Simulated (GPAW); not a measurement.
Crystal: EuO.

```
Eu O
1.0
     3.07984    0.00000    0.00000
     0.00000    3.07984    0.00000
     0.00000    0.00000    3.07984
Eu O
1 1
Direct
  0.00000 0.00000 0.00000
  0.50000 0.50000 0.50000
```

Measurements of this composition are mostly on another form, of space group No. 225.

Program: GPAW 26.7.0. Alike in all runs: task single point; cell as given; k mesh 6 × 6 × 6; cutoff (eV) 800; smearing gaussian 0.05 eV. Hardware: 1 thread of Intel(R) Xeon(R) Platinum 8259CL CPU @ 2.50GHz (Skylake/Cascade Lake), with other jobs on the host.

Question: Order these runs on this cell by their wall time, lowest first.
A. level LDA+U; potentials or basis the program's PAW data sets (release 1.2.1) made for this functional, pw; spin collinear, ferromagnetic start; U Eu f U = 3 eV; fixed moment (μB) 1.0
B. level r2SCAN+U; potentials or basis GPAW PAW data sets (gpaw-data 1.2.1), pw; spin off; U Eu f U = 4 eV
C. level r2SCAN+U; potentials or basis GPAW PAW data sets (gpaw-data 1.2.1), pw; spin collinear, zero start; U Eu f U = 5 eV

Answer: A (53 s), B (130 s), C (300 s).

Caveats: one-centre terms of the f shell are cut off; an odd number of electrons without spin polarisation forces a metal (some runs); a magnetic or distorted state may lie lower (some runs); U without spin polarisation on a metal has little footing (some runs); the total moment is fixed, so each spin has its own Fermi level (some runs).
